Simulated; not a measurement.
# PaO (rocksalt): a single-point run

Aim: a sound single-point run of PaO (rocksalt). The structure is shown as the input types it.

Program: an electronic-structure code. Level of theory: DFT PBE+U, scalar-relativistic, plane waves, PAW. These are calculated values, not measurements.

## Step 1: The structure to begin with

It takes space group Fm-3m (No. 225, cubic). The conventional cell has a = 5.036 Å, b = 5.036 Å, c = 5.036 Å, α = 90.00°, β = 90.00°, γ = 90.00°. Pa (site symmetry m-3m) has 6 O at 2.52 Å as nearest neighbours. Around O (site symmetry m-3m) lie 6 Pa at 2.52 Å.

Structure file:

```
CELL_PARAMETERS angstrom
0.00000 2.51802 2.51802
2.51802 0.00000 2.51802
2.51802 2.51802 0.00000
ATOMIC_POSITIONS crystal
Pa 0.50000 0.50000 0.50000
O 0.00000 0.00000 0.00000
```

## Step 2: The run

File input.yaml:

```yaml
crystal:
  lattice:
    - [0.0, 2.5180157553, 2.5180157553]
    - [2.5180157553, 0.0, 2.5180157553]
    - [2.5180157553, 2.5180157553, 0.0]
  atoms:
    - { symbol: Pa, position: [0.5, 0.5, 0.5], spin: 2.0 }
    - { symbol: O, position: [0.0, 0.0, 0.0] }
basis:
  ecutwfc: 30
  ecutrho_ratio: 4
kpoints:
  mp_grid: { grid: [10, 10, 10] }
hamiltonian:
  xc: pbe
  hubbard: { sites: [{ species: Pa, l: f, u_eff: 3.0 }] }
scf:
  occupations: { method: gaussian, width: 0.05 }
  max_iter: 80
output:
  forces: true
  stress: true
magnetization:
  spin_polarized: true
```

Command:

```bash
$ dft run input.yaml --threads 2 --pin off --max-ram 2662MiB --backend cpu --events-out ev --progress --plain --runs-dir out
```

**Question.** How will this run end, and is anything wrong with its input?

The program refused the input before any cycle. Its message: «inconsistent input (basis.ecutwfc, kpoints): the smallest per-k basis holds n_pw = 8 plane waves (k-point 46, counted from 0 among those solved) but the deck needs at least 11 band(s) per channel ...»

In the input, basis.ecutwfc is 30. The basis cutoff is far too low: the plane waves can't represent the orbitals near the cores. At this value the smallest basis holds 8 plane waves, fewer than the 11 bands to be solved.

Fix: set basis.ecutwfc to 420.

Cost: the run behind this (2 atoms in its input) lasted 0.13 s of wall time on 2 threads (processor not recorded). The program was a development build.
